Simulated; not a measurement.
# LaSb (rocksalt): other levels of theory at one geometry

One table from this session's results is given with a row withheld; the runs are named, their logs left out.

Program: an electronic-structure code. Level of theory: DFT at several levels, plane waves, PAW. These are calculated values, not measurements.

1 further run of the same task is left out (it didn't finish).

**The starting structure**

It takes space group Fm-3m (No. 225, cubic). The conventional cell has a = 6.549 Å, b = 6.549 Å, c = 6.549 Å, α = 90.00°, β = 90.00°, γ = 90.00°. Around La (site symmetry m-3m) lie 6 Sb at 3.27 Å. Around Sb (site symmetry m-3m) lie 6 La at 3.27 Å.

Coordinates:

```cif
data_structure
_symmetry_space_group_name_H-M 'P 1'
_symmetry_Int_Tables_number 1
_cell_length_a 4.6309
_cell_length_b 4.6309
_cell_length_c 4.6309
_cell_angle_alpha 60.000
_cell_angle_beta 60.000
_cell_angle_gamma 60.000
_cell_volume 70.22
loop_
_atom_site_label
_atom_site_type_symbol
_atom_site_fract_x
_atom_site_fract_y
_atom_site_fract_z
_atom_site_occupancy
La1 La 0.50000 0.50000 0.50000 1
Sb1 Sb 0.00000 0.00000 0.00000 1
```

An earlier run at PBE left this cell at 35.111 Å³/atom and 0.00 GPa (10×10×10 mesh), no gap.

Levels to run: PBE+SOC; r²SCAN; PBEsol; LDA. Hardware: 2 threads of Arm Neoverse N1, shared host.

Set-up of the first run:

Contents of input.yaml:

```yaml
crystal:
  lattice:
    - [0.0, 3.2745146265, 3.2745146265]
    - [3.2745146265, 0.0, 3.2745146265]
    - [3.2745146265, 3.2745146265, 0.0]
  atoms:
    - { symbol: La, position: [0.5, 0.5, 0.5] }
    - { symbol: Sb, position: [0.0, 0.0, 0.0] }
basis:
  ecutwfc: 420
  ecutrho_ratio: 4
kpoints:
  mp_grid: { grid: [10, 10, 10] }
hamiltonian:
  xc: pbe
scf:
  occupations: { method: gaussian, width: 0.05 }
output:
  forces: true
  stress: true
  eigenvalues: true
  populations: true
  hubbard: { sites: [{ species: La, l: f }] }
  dos: { projected: true, de: 0.02 }
  write_density: true
  write_potential: true
  elf: true
  volumetric_format: npy
magnetization:
  noncollinear: true
  spin_orbit: true
```

Launch:

```console
> dft run input.yaml --threads 2 --pin off --max-ram 3072MiB --backend cpu --events-out ev --progress --plain --runs-dir out
```

Steps of the session up to this table: PBE+SOC; r²SCAN; PBEsol; LDA.

One of the session's tables, all rows but one given; the rest of the session is left out.

| level | pressure (GPa) |
| --- | --- |
| PBE | 0.0 |
| LDA | -3.6 |
| PBEsol | -2.3 |
| PBE+SOC | -0.1 |
| r²SCAN | ? |

Estimate the missing values for r²SCAN.

**Answer.** pressure (GPa): 0.4. In the column «pressure (GPa)» it is the highest.

The pressure runs from -3.6 GPa (LDA) to 0.4 GPa (r²SCAN); a negative pressure means that level wants a smaller cell, a positive one a larger cell. Total energies of different levels have different zeros and can't be compared.

Wall-clock times with 2 atoms in the input: PBEsol single point, 4.6 s; LDA single point, 4.7 s; r2SCAN single point, 11 s; PBE single point, 20 s; PBE single point with spin-orbit coupling, 33 s. They ran on 2 threads of Arm Neoverse N1. Each time covers all that its run computed. The machines were shared with other jobs. The program was a development build.
